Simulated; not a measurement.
Crystal: CuO.

```xyz
4
Lattice="3.4221 0.0000 0.0000 0.0000 3.4221 0.0000 0.0000 0.0000 4.2605" Properties=species:S:1:pos:R:3 pbc="T T T"
Cu    0.0000    1.7110    0.0000
Cu    1.7110    0.0000    2.1302
O     0.0000    0.0000    1.0651
O     0.0000    0.0000    3.1953
```

Measurements of this composition are mostly on another form, of space group No. 15.

* Program: an electronic-structure code
* Task: single point
* Functional: PBE
* Potentials or basis: all-electron LAPW, scalar-relativistic
* Cutoff: 410 eV (chosen from the basis error)
* Basis error allowed: 0.001 eV/atom
* k mesh: 8 × 8 × 6
* Occupations: fermi-dirac, width 0.05 eV
* Spin: no spin polarisation

On this cell: pressure -2.8 GPa; largest force under 0.003 eV/Å; band gap on the k mesh none (metal or under the smearing width).

The same run follows on a disturbed copy (atoms moved at random, drawn with an rms of 0.05 Å):

```xyz
4
Lattice="3.4221 0.0000 0.0000 0.0000 3.4221 0.0000 0.0000 0.0000 4.2605" Properties=species:S:1:pos:R:3 pbc="T T T"
Cu    0.0143    1.6883   -0.0750
Cu    1.7290   -0.0318    2.1628
O    -0.0263   -0.0130    1.0794
O    -0.0242   -0.0071    3.1713
```

What does the disturbed cell give?

The energy (extrapolated to zero smearing) moves by +14.2 meV/atom; pressure -2.3 GPa; largest force 0.720 eV/Å; band gap on the k mesh none (metal or under the smearing width).

Forces in eV/Å, atoms in the order of the input:
```
Cu  -0.178  0.133  0.610
Cu  -0.494  0.091 -0.444
O    0.308 -0.099 -0.644
O    0.365 -0.126  0.478
```

Stress tensor (GPa, compression positive):
```
-13.95   0.04   0.25
  0.04 -14.50   0.15
  0.25   0.15  21.47
```

Caveats: the run has no spin polarisation; semilocal functionals often make such compounds metallic where correlation or magnetic order opens a gap, which also shifts bond lengths.

Of two timed runs behind this (PBE single point; inputs of 4 atoms), the shorter needed 65 s of wall time and the longer 5.4 min, on 2 threads of AMD EPYC (Zen 3). Launch command: `dft run input.yaml --threads 2 --pin off --max-ram 6144MiB --backend cpu --events-out ev --progress --plain --runs-dir out`. The hosts were shared, so the times are rough. The program was a development build.
